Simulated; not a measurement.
# ThB6 (CaB6 type): zero-pressure volume and bulk modulus with BLYP, part 2 of 2

Aim: take the cell of ThB6 (CaB6 type) to zero pressure with BLYP, then fit an equation of state.

DFT BLYP, scalar-relativistic, plane waves, PAW. The steps go on from the part before.

**7. Volume × 0.96 of the new zero**

The input, input.yaml:

```yaml
crystal:
  lattice:
    - [4.0884079168, 0.0, 0.0]
    - [0.0, 4.0884079168, 0.0]
    - [0.0, 0.0, 4.0884079168]
  atoms:
    - { symbol: Th, position: [0.0, 0.0, 0.0] }
    - { symbol: B, position: [0.1972339412, 0.5, 0.5] }
    - { symbol: B, position: [0.8027660588, 0.5, 0.5] }
    - { symbol: B, position: [0.5, 0.5, 0.1972339412] }
    - { symbol: B, position: [0.5, 0.5, 0.8027660588] }
    - { symbol: B, position: [0.5, 0.1972339412, 0.5] }
    - { symbol: B, position: [0.5, 0.8027660588, 0.5] }
basis:
  ecutwfc: 420
  ecutrho_ratio: 4
kpoints:
  mp_grid: { grid: [6, 6, 6] }
hamiltonian:
  xc: blyp
scf:
  occupations: { method: gaussian, width: 0.05 }
output:
  forces: true
  stress: true
  eigenvalues: true
relax:
  f_tol: 0.01
  max_steps: 40
```

Launch:

```bash
$ dft run input.yaml --threads 8 --pin off --max-ram 12288MiB --backend cpu --events-out ev --progress --plain --runs-dir out
```

Output, cut to the lines that bear on the results:

```text
Warning: output.stress: scf.convergence.dr2_threshold = 1e-7 eV (the SCF's general default) is looser than the 7e-10 eV advised for a printed stress (1e-10 eV for each atom of the cell: 7). What an SCF threshold leaves in a stress goes as its square root, and in the free energy as the [...]
Warning: RAYON_NUM_THREADS=8 ignored (pool sized by the plan → 8); use --threads N
[...]
Pseudopotentials: kind: paw
Pseudopotential: Th, paw, valence charge 12, recommended cutoff 420 eV (normal), Th.paw
Pseudopotential: B, paw, valence charge 3, recommended cutoff 420 eV (normal), B.paw
Functional definition: BLYP
[...]
Crystal: 7 atoms, lattice volume = 68.338 Å³
Basis set: ecut = 420 eV, 1357 PW (Γ), exchange–correlation on 60×60×60 points (8 copies of the dense FFT grid, shifted against one another)
Bands: 22, of which v1, the nominal top of the filled ones, is band 15 counted from 1 (14 counted from 0)
Symmetry: 48 space group operations
Space group: Pm-3m (ITA 221), of the structure as read, at distance tolerance 4.1e-5 Å
k-points: 20 of 216
[...]
  atom   3  B     -0.00015293    -0.00000000    -0.00000000
  atom   4  B     -0.00000000     0.00000000     0.00015293
  atom   5  B     -0.00000000     0.00000000    -0.00015293
  atom   6  B     -0.00000000     0.00015293     0.00000000
  atom   7  B      0.00000000    -0.00015293     0.00000000
[...]
--- Stress (GPa, compression-positive) ---
        8.197932      -0.000000       0.000000
       -0.000000       8.197932       0.000000
        0.000000       0.000000       8.197932
  P = ⅓ Tr σ = 8.1979 GPa (81.979 kbar)
--- Band table (eV; the first three rows and the last of 20) ---
[... band rows left out ...]
[...]
--- Relaxed structure (3 steps of the walk, 3 accepted, 0 SCFs on fresh bases) ---
  F+E_penalty+E_count = -14206.22350884 eV   max|allowed force component| = 1.529e-4 eV/Å
  atoms:
    - { symbol: Th, position: [1.704788575571183e-20, -3.788419056824873e-21, -9.4710476420621e-21] }
    - { symbol: B, position: [0.19704891871304306, 0.5, 0.5] }
    - { symbol: B, position: [0.802951081286957, 0.5, 0.5] }
    - { symbol: B, position: [0.5, 0.5, 0.19704891871304306] }
    - { symbol: B, position: [0.5, 0.5, 0.802951081286957] }
    - { symbol: B, position: [0.5, 0.19704891871304306, 0.5] }
    - { symbol: B, position: [0.5, 0.802951081286957, 0.5] }
```

Run time: 1.1 s. Hardware: 8 threads of Arm Neoverse V2, shared host; peak memory 0.43 GiB.

Step by step:

| step | energy from step 1 (meV/atom) | largest force component (eV/Å) |
| --- | --- | --- |
| 1 | 0.0 | 0.051 |
| 2 | 0.0 | 0.028 |
| 3 | 0.0 | 0.000 |

Step 1 is the start.

Read off: volume 9.763 Å³/atom, pressure 8.20 GPa, metallic.

**8. Volume × 1.04 of the new zero**

The input, input.yaml:

```yaml
crystal:
  lattice:
    - [4.1989585675, 0.0, 0.0]
    - [0.0, 4.1989585675, 0.0]
    - [0.0, 0.0, 4.1989585675]
  atoms:
    - { symbol: Th, position: [0.0, 0.0, 0.0] }
    - { symbol: B, position: [0.1976334095, 0.5, 0.5] }
    - { symbol: B, position: [0.8023665905, 0.5, 0.5] }
    - { symbol: B, position: [0.5, 0.5, 0.1976334095] }
    - { symbol: B, position: [0.5, 0.5, 0.8023665905] }
    - { symbol: B, position: [0.5, 0.1976334095, 0.5] }
    - { symbol: B, position: [0.5, 0.8023665905, 0.5] }
basis:
  ecutwfc: 420
  ecutrho_ratio: 4
kpoints:
  mp_grid: { grid: [6, 6, 6] }
hamiltonian:
  xc: blyp
scf:
  occupations: { method: gaussian, width: 0.05 }
output:
  forces: true
  stress: true
  eigenvalues: true
relax:
  f_tol: 0.01
  max_steps: 40
```

Launch:

```bash
$ dft run input.yaml --threads 8 --pin off --max-ram 12288MiB --backend cpu --events-out ev --progress --plain --runs-dir out
```

Output, cut to the lines that bear on the results:

```text
Warning: output.stress: scf.convergence.dr2_threshold = 1e-7 eV (the SCF's general default) is looser than the 7e-10 eV advised for a printed stress (1e-10 eV for each atom of the cell: 7). What an SCF threshold leaves in a stress goes as its square root, and in the free energy as the [...]
Warning: RAYON_NUM_THREADS=8 ignored (pool sized by the plan → 8); use --threads N
[...]
[... 4 set-up lines as earlier in the session ...]
[...]
Crystal: 7 atoms, lattice volume = 74.033 Å³
Basis set: ecut = 420 eV, 1419 PW (Γ), exchange–correlation on 60×60×60 points (8 copies of the dense FFT grid, shifted against one another)
Bands: 22, of which v1, the nominal top of the filled ones, is band 15 counted from 1 (14 counted from 0)
[... 2 set-up lines as earlier in the session ...]
k-points: 20 of 216
[...]
  atom   3  B      0.00049685    -0.00000000     0.00000000
  atom   4  B     -0.00000000     0.00000000    -0.00049685
  atom   5  B     -0.00000000     0.00000000     0.00049685
  atom   6  B     -0.00000000    -0.00049685     0.00000000
  atom   7  B      0.00000000     0.00049685     0.00000000
[...]
--- Stress (GPa, compression-positive) ---
       -6.716071       0.000000       0.000000
        0.000000      -6.716071       0.000000
        0.000000       0.000000      -6.716071
  P = ⅓ Tr σ = -6.7161 GPa (-67.161 kbar)
--- Band table (eV; the first three rows and the last of 20) ---
[... band rows left out ...]
[...]
--- Relaxed structure (3 steps of the walk, 3 accepted, 0 SCFs on fresh bases) ---
  F+E_penalty+E_count = -14206.23308857 eV   max|allowed force component| = 4.968e-4 eV/Å
  atoms:
    - { symbol: Th, position: [3.688677136269267e-21, 1.1066031408807378e-20, 1.844338568134565e-21] }
    - { symbol: B, position: [0.19784395175968525, 0.5, 0.5] }
    - { symbol: B, position: [0.8021560482403148, 0.5, 0.5] }
    - { symbol: B, position: [0.5, 0.5, 0.19784395175968525] }
    - { symbol: B, position: [0.5, 0.5, 0.8021560482403148] }
    - { symbol: B, position: [0.5, 0.19784395175968525, 0.5] }
    - { symbol: B, position: [0.5, 0.8021560482403148, 0.5] }
```

Wall time 1.1 s (8 threads of Arm Neoverse V2, shared host); peak memory 0.44 GiB.

Step by step:

| step | energy from step 1 (meV/atom) | largest force component (eV/Å) |
| --- | --- | --- |
| 1 | 0.0 | 0.047 |
| 2 | 0.0 | 0.027 |
| 3 | 0.0 | 0.000 |

Step 1 is the start. The run keeps the 48 symmetry operations that it found, so it can't reach a distortion that breaks them.

Result: volume 10.576 Å³/atom, pressure -6.72 GPa, metallic.

**9. Energy and pressure against volume**

Energies have the smearing extrapolated to zero and count from the lowest point.

| volume (Å³/atom) | energy (meV/atom) | pressure (GPa) |
| --- | --- | --- |
| 9.763 | 10.12 | 8.20 |
| 9.966 | 2.48 | 3.91 |
| 10.169 | 0.00 | 0.03 |
| 10.373 | 2.23 | -3.51 |
| 10.576 | 8.78 | -6.72 |

volume (Å³/atom), energy (meV/atom) and a bar:
```
     9.76       10.1 ##############################
     9.97        2.5 #######
    10.17        0.0 
    10.37        2.2 #######
    10.58        8.8 ##########################
```

**10. Results**

What follows sums up all 2 parts.

| quantity | value |
| --- | --- |
| V0 | 10.171 Å³/atom |
| B0 | 185 GPa |
| gap on the mesh | none (metal) |
| time in all | 7.4 s |

In words: BLYP puts the minimum at 10.17 Å³/atom, +3.8 % from the cell given, which stood at 2.4 GPa under PBE, with a bulk modulus of 185 GPa. The PAW datasets were made for PBE. Spin–orbit coupling is left out, though the cell holds Th; in elements this heavy it can shift levels and gaps by tenths of an eV.
